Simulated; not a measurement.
**Equation of state of zinc, fcc**

Level of theory: DFT, revPBE, plane waves (420 eV) with PAW, scalar-relativistic. The PAW files were generated under PBE, with cores re-solved for the functional.

The cell is scaled uniformly from the relaxed one, with fractional coordinates and shape fixed. Energies are extrapolated to zero smearing, pressures are those at the given smearing. Magnetic state: spin not included.

```tsv
V (Å³/atom)	E − E₀ (meV/atom)	P (GPa)
13.807	54.1	10.80
14.435	21.3	6.21
15.062	4.5	2.65
15.690	0.0	-0.11
16.317	5.1	-2.24
16.945	17.4	-3.87
17.573	35.3	-5.12
```

Task: Fit a third-order Birch-Murnaghan equation.

Result: V₀ = 15.65 Å³/atom, B₀ = 61 GPa, B₀′ = 5.5.

Time and hardware: 7 timed runs behind this (revPBE equation of state) took 0.65 to 0.92 s of wall time each (median 0.7 s), on 2 threads of Arm Neoverse V2. The hosts were shared with other jobs. The program was a development build.
